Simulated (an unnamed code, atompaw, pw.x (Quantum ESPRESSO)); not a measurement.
# Equation-of-state test of one PAW (atompaw) potential (tungsten (W))

```
Element                 : tungsten
Generator               : atompaw 4.2.0.5
Type                    : PAW
Functional              : PBEsol
Relativity              : scalar-relativistic
Frozen core             : [Xe] 4f14
Valence charge          : 6
Reference configuration : 5d4 6s2 6p0
Partial waves           : 6s (bound): rc 2.45 bohr; 6s channel at 2.7 Ry: rc 3.00 bohr; 6p (bound, empty): rc 3.00 bohr; 6p channel at 0.45 Ry: rc 3.00 bohr; 5d (bound): rc 3.00 bohr; 5d channel at 0.35 Ry: rc 3.00 bohr
Local potential         : troulliermartins scheme with l = 3 at 1 Ry, radius 2.70 bohr
Core correction         : smooth core density matched at 2.05 bohr
Augmentation charge     : sinc compensation charge, radius 2.45 bohr; PAW radius 3.00 bohr; waves and projectors: custom rrkj gramschmidtortho
```

Crystal test: bcc W in pw.x 7.5, no spin, 15³ k-points, Fermi–Dirac smearing 0.01 Ry, cutoffs 40/400 Ry. The reference is all-electron LAPW (unnamed code) with the same functional, mesh and smearing; V0 and B0 come from Birch–Murnaghan fits to the pressures at five volumes. Errors are pseudo minus all-electron; Δ is the rms difference of the E(V) curves that follow from these fits, minima aligned, over ±6 % about the mean V0. Mesh and smearing are coarse, so the numbers serve the comparison and aren't converged zero-temperature values; the lattice is a test structure that the element need not adopt.

All-electron: a0 = 3.155 Å (V0 = 15.70 Å³/atom), B0 = 321.1 GPa.

How far does the potential miss the all-electron equation of state?

mean pressure error (GPa): -7.59; a0 (Å): 3.130; a0 error (%): -0.77; B0 error (%): +9.2; Δ (meV/atom): 25.9. The largest radius (3.00 bohr) exceeds half the bond length (2.58 bohr), so the spheres overlap, which is one possible source of error among others. This is a poor potential for the solid. The logarithmic derivative shows an extra or strongly shifted pseudo pole above the reference energy (d near 1.58 Ry).

```
V (Å³/atom)  P all-electron (GPa)  P pseudo (GPa)
     14.903                 18.56           10.81
     15.295                  8.81            1.02
     15.687                  0.22           -7.47
     16.079                 -7.35          -14.85
     16.471                -14.00          -21.24
```

At the middle volume, how do free energy and pressure move when the wave cutoff is lowered (ecutrho held at 400 Ry)?

```json
{"cutoff (Ry)": "18", "shift of F (meV/atom)": "+92.0", "shift of P (GPa)": "+3.06"}
{"cutoff (Ry)": "24", "shift of F (meV/atom)": "+37.2", "shift of P (GPa)": "-0.83"}
{"cutoff (Ry)": "32", "shift of F (meV/atom)": "+5.8", "shift of P (GPa)": "+0.28"}
```

Input at the middle volume:

```
&control
  calculation='scf', prefix='x', pseudo_dir='./', outdir='./tmp', tstress=.true., disk_io='none'
/
&system
  ibrav=0, nat=1, ntyp=1, ecutwfc=40, ecutrho=400, nbnd=10,
  occupations='smearing', smearing='fd', degauss=0.01
/
&electrons
  conv_thr=1e-09, mixing_beta=0.4, electron_maxstep=70
/
ATOMIC_SPECIES
W 1.0 W.UPF
CELL_PARAMETERS angstrom
  -1.57698163 1.57698163 1.57698163
  1.57698163 -1.57698163 1.57698163
  1.57698163 1.57698163 -1.57698163
ATOMIC_POSITIONS crystal
W 0.0000 0.0000 0.0000
K_POINTS automatic
15 15 15 0 0 0
```

```bash
pw.x < W.scf.in > W.scf.out
```

Lines of the output:

```
Message from routine setup:
     using ibrav=0 with symmetry is DISCOURAGED, use correct ibrav instead
     lattice parameter (alat)  =       5.1616  a.u.
     unit-cell volume          =     105.8611 (a.u.)^3
     number of electrons       =         6.00
     number of Kohn-Sham states=           10
     kinetic-energy cutoff     =      40.0000  Ry
     charge density cutoff     =     400.0000  Ry
     scf convergence threshold =      1.0E-09
     Exchange-correlation= SLA PW PSX PSC
     number of k points=   120  Fermi-Dirac smearing, width (Ry)=  0.0100
     iteration #  1     ecut=    40.00 Ry     beta= 0.40
     total energy              =    -645.77403465 Ry
     estimated scf accuracy    <       0.02601342 Ry
     iteration #  2     ecut=    40.00 Ry     beta= 0.40
     total energy              =    -645.77800235 Ry
     estimated scf accuracy    <       0.00682672 Ry
     iteration #  3     ecut=    40.00 Ry     beta= 0.40
     total energy              =    -645.77964382 Ry
     estimated scf accuracy    <       0.00070057 Ry
     iteration #  4     ecut=    40.00 Ry     beta= 0.40
     c_bands:  1 eigenvalues not converged
     c_bands:  1 eigenvalues not converged
     c_bands:  1 eigenvalues not converged
     c_bands:  1 eigenvalues not converged
     c_bands:  1 eigenvalues not converged
     c_bands:  1 eigenvalues not converged
     c_bands:  1 eigenvalues not converged
     c_bands:  1 eigenvalues not converged
     [... 8 repeated lines left out ...]
     total energy              =    -645.77978047 Ry
     estimated scf accuracy    <       0.00000712 Ry
     iteration #  5     ecut=    40.00 Ry     beta= 0.40
     [... 27 repeated lines left out ...]
     total energy              =    -645.77978684 Ry
     estimated scf accuracy    <       0.00000038 Ry
     iteration #  6     ecut=    40.00 Ry     beta= 0.40
     [... 11 repeated lines left out ...]
     total energy              =    -645.77978689 Ry
     estimated scf accuracy    <       0.00000051 Ry
     iteration #  7     ecut=    40.00 Ry     beta= 0.40
     [... 5 repeated lines left out ...]
     total energy              =    -645.77978699 Ry
     estimated scf accuracy    <          2.9E-09 Ry
     iteration #  8     ecut=    40.00 Ry     beta= 0.40
     [... 3 repeated lines left out ...]
     the Fermi energy is    15.0832 ev
!    total energy              =    -645.77978700 Ry
     estimated scf accuracy    <          3.7E-10 Ry
     smearing contrib. (-TS)   =      -0.00220363 Ry
     The total energy is F=E-TS. E is the sum of the following terms:
     one-electron contribution =      12.89782442 Ry
     hartree contribution      =       0.29337651 Ry
     xc contribution           =      -9.06992491 Ry
     ewald contribution        =     -21.98147947 Ry
     one-center paw contrib.   =    -627.91737992 Ry
     convergence has been achieved in   8 iterations
          total   stress  (Ry/bohr**3)                   (kbar)     P=      -74.74
     Message from routine punch:
     Nothing written, as per user request (disk_io='none')
```

The run at the middle volume (120 k-points, 8 iterations) took about 9.3 s on one core of a shared host (Intel(R) Xeon(R) 6975P-C, 192 threads, 378 GiB, load 77).
